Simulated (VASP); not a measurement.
Set up this calculation in VASP 6.6.1, as the native input.

```
Task                   : single point
Functional             : PBE
Dispersion             : D3(BJ)
Potentials or basis    : VASP PAW PBE potentials, release 64 (P)
Cutoff                 : 520 eV
k mesh                 : 9 × 9 × 1
Occupations            : gaussian, width 0.1 eV
Spin                   : no spin polarisation
Dipole correction      : yes
Further INCAR settings : ALGO = Normal; EDIFF = 1e-06; NBANDS = 12
```

The structure of P lies in POSCAR:

```
P
1.0
    3.0956118943      0.0000000000      0.0000000000
   -1.5478059471      2.6808785407      0.0000000000
    0.0000000000      0.0000000000     28.0000000000
P
2
Direct
    0.3333333333      0.6666666667      0.5210178571
    0.6666666667      0.3333333333      0.4789821429
```

The cell was built by a generator and needn't be a form met in nature.

One way to write it, as run:

INCAR

```
  PREC = Accurate
  ENCUT = 520
  EDIFF = 1E-6
  ISMEAR = 0
  SIGMA = 0.1
  LREAL = False
  LASPH = True
  NELM = 100
  ALGO = Normal
  ISIF = 2
  LWAVE = False
  LCHARG = False
  LDIPOL = True
  IDIPOL = 3
  DIPOL = 0.5 0.5 0.500
  GGA = PE
  IVDW = 12
  NBANDS = 12
```

KPOINTS

```
regular mesh
0
Gamma
  9 9 1
```

Potentials or basis: VASP PAW PBE potentials, release 64 (P).

Run with:

```console
$ cat potpaw_PBE.64/P/POTCAR > POTCAR
$ mpirun -np 1 vasp_std > vasp.out
```

Results of the run:

```yaml
Largest_force: 2.005 eV/Å
Band_gap_on_the_k_mesh: 1.94 eV, indirect (least direct gap 2.21 eV)
Dispersion_energy_per_atom: -0.238 eV
```

Wall time 57 s on 1 thread of Intel(R) Xeon(R) Platinum 8259CL CPU @ 2.50GHz (Skylake/Cascade Lake), on a shared host, peak memory 0.33 GiB.
